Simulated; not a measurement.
The calculation used DFT PBE, scalar-relativistic, plane waves, PAW. Settings: cutoff 420 eV, Γ-centred meshes spaced at most about 0.3 Å⁻¹, and about 0.25 Å⁻¹ or finer for metals (2π included), Gaussian smearing. No spin polarisation.

These are static total energies at zero pressure.

Compare these two cells of Si4F, each relaxed at this level.

1.

```
CELL_PARAMETERS angstrom
5.07169 0.00000 0.00000
-2.53584 4.39221 0.00000
0.00000 0.00000 3.88487
ATOMIC_POSITIONS crystal
Si 0.50000 0.00000 0.00000
Si 0.00000 0.50000 0.00000
Si 0.50000 0.50000 0.00000
Si 0.00000 0.00000 0.00000
F 0.00000 0.00000 0.50000
```

2.

```
CELL_PARAMETERS angstrom
4.89443 0.00000 0.00000
-2.44722 4.23870 0.00000
0.00000 0.00000 5.83380
ATOMIC_POSITIONS crystal
Si 0.50000 0.00000 0.04215
Si 0.00000 0.50000 0.04215
Si 0.50000 0.50000 0.04215
Si 0.00000 0.00000 0.88730
F 0.00000 0.00000 0.60823
```

Problem. Which form is favoured at zero pressure, and by what margin per atom?

Solution. Cell 2 is lower, by 153 meV/atom. Cell 1 has space group P6/mmm (No. 191), 17.3 Å³/atom and no gap on its mesh; cell 2 has space group P6mm (No. 183), 24.2 Å³/atom and no gap. Counting Si atoms around F (those within 1.25 times the shortest such distance or 1.15 times the sum of covalent radii), cell 1 has F 2 and cell 2 has F 1. Cell 1 and cell 2 both hold Si–Si nets. In cell 1, around Si on a site of symmetry mmm lie 6 Si at 2.54 Å; around Si on a site of symmetry 6/mmm lie 2 F at 1.94 Å and 6 Si at 2.54 Å; F has 2 Si at 1.94 Å. In cell 2, Si on a site of symmetry 2mm has 4 Si at 2.45 Å and 2 Si at 2.61 Å; Si on a site of symmetry 6mm is surrounded by 1 F at 1.63 Å and 6 Si at 2.61 Å; F has 1 Si at 1.63 Å. Both come from invented guesses. Shaken at random and relaxed again, cell 1 falls into a cell with space group Pm (No. 6), 0.40 eV/atom lower and the lowest form computed, so it is a saddle point or a shallow minimum.

Weakly bound directions are ill-defined at this level, which has no dispersion term (P6mm), and this can change margins and order among such cells. Cells without such a test can be saddle points. Some types were kept out of the candidates beforehand, so the set may lack a known form.
